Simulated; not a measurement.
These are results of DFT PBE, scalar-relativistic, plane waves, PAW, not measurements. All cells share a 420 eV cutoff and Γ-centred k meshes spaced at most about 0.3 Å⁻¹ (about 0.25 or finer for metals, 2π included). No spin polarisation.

All energies are static (0 K, no zero-point motion).

Question: Which of these relaxed structures of BeRe is the lowest in energy?
A. Space group P4/mmm (No. 123), tetragonal, a = 2.989 Å, c = 2.580 Å. Be is surrounded by 8 Re at 2.48 Å, 2 Be at 2.58 Å and 4 Be at 2.99 Å; Re is surrounded by 8 Be at 2.48 Å, 2 Re at 2.58 Å and 4 Re at 2.99 Å.
B. Space group Pm-3m (No. 221), cubic, a = 2.832 Å. Be is surrounded by 8 Re at 2.45 Å and 6 Be at 2.83 Å; around Re lie 8 Be at 2.45 Å and 6 Re at 2.83 Å.
C. Space group Cm (No. 8), monoclinic, a = 10.830 Å, b = 3.122 Å, c = 5.634 Å, β = 106.9°. Around Be on its first site lie 1 Be at 2.01 Å, 1 Be at 2.24 Å and 7 Re at 2.33–2.44 Å; Be on its second site has 1 Be at 2.15 Å and 6 Re at 2.24–2.31 Å; around Be on its third site lie 1 Be at 2.01 Å, 1 Be at 2.27 Å, 6 Re at 2.30–2.36 Å and 1 Re at 2.66 Å; Re on its first site is surrounded by 6 Be at 2.24–2.39 Å, 2 Be at 2.58 Å, 4 Re at 2.78–2.93 Å and 4 Re at 3.11–3.12 Å; 4 more sites not described.

Answer: C. The next of these, A, lies 148 meV/atom higher. Forms: C Cm; A tetragonally distorted caesium chloride type, P4/mmm; B caesium chloride type, Pm-3m. Counting all near atoms (those within 1.25 times the shortest distance at each site; a plus sign parts nearer from farther groups; a slash parts the counts of unlike sites): C has Be 7/1+7/1+8/3+6, Re 5+4/7+2/10/3+8; A has Be 10+4, Re 10+4; B has Be 8+6, Re 8+6. Origin: A and C, each invented, then shaken at random and relaxed again; B, invented. Shaken at random and relaxed again, B falls into A, 23 meV/atom lower, so it is a saddle point or a shallow minimum.

For metals, differences of a few meV/atom aren't resolved. These runs have no spin–orbit coupling, which can matter for Re. Cells without such a test can be saddle points. Some types were kept out of the candidates beforehand, so the set may lack a known form.
